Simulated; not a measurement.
Space group P-3m1 (No. 164). a = 3.845 Å, b = 3.845 Å, c = 14.691 Å, α = 90.00°, β = 90.00°, γ = 120.00°
```tsv
atom	site	symmetry	x	y	z
Mg	1a	-3m.	0.0000	0.0000	0.0000
Cd	2d	3m.	0.6667	0.3333	0.3919
Cd	2d	3m.	0.6667	0.3333	0.2084
S	1b	-3m.	0.0000	0.0000	0.5000
S	2d	3m.	0.3333	0.6667	0.0992
```

Equation of state of this MgCd₄S₃ structure (not necessarily the ground state), with shape and atoms relaxed at each volume where symmetry leaves them free. Method: DFT PBE, scalar-relativistic, plane waves, PAW.

Cutoff 420 eV; k points 12×12×2 on the computed 8-atom cell (Γ-centred); Gaussian smearing, width 0.02 eV; no spin polarisation.

```json
{"V (Å³/atom)": "20.691", "E − E(largest V) (meV/atom)": "50.88", "P (GPa)": "7.91", "gap on mesh (eV)": "1.12"}
{"V (Å³/atom)": "21.396", "E − E(largest V) (meV/atom)": "21.66", "P (GPa)": "5.43", "gap on mesh (eV)": "1.21"}
{"V (Å³/atom)": "22.102", "E − E(largest V) (meV/atom)": "2.53", "P (GPa)": "3.32", "gap on mesh (eV)": "1.10"}
{"V (Å³/atom)": "22.807", "E − E(largest V) (meV/atom)": "-8.02", "P (GPa)": "1.52", "gap on mesh (eV)": "0.99"}
{"V (Å³/atom)": "23.512", "E − E(largest V) (meV/atom)": "-11.27", "P (GPa)": "-0.01", "gap on mesh (eV)": "0.89"}
{"V (Å³/atom)": "24.218", "E − E(largest V) (meV/atom)": "-8.29", "P (GPa)": "-1.31", "gap on mesh (eV)": "0.79"}
{"V (Å³/atom)": "24.923", "E − E(largest V) (meV/atom)": "0.00", "P (GPa)": "-2.42", "gap on mesh (eV)": "0.70"}
```

Problem. Fit a third-order Birch–Murnaghan equation, E = E0 + (9V0B0/16)·[(x − 1)³B0' + (x − 1)²(6 − 4x)] with x = (V0/V)^(2/3), to E(V).

Solution. V0 = 23.51 Å³/atom, B0 = 47 GPa, B0' = 4.3.

The cell was found from a proposed guess, not taken from experiment.

Run times: of two of the runs behind this (PBE cell relaxation; inputs of 8 atoms), the shorter took 74 s of wall time and the longer 93 s, on one thread of Intel Xeon Platinum 8259CL (Skylake/Cascade Lake). Launch command: `dft run input.yaml --threads 1 --pin off --max-ram 2560MiB --backend cpu --events-out ev --progress --plain --runs-dir out`. The hosts were shared with other jobs. The program was a development build.
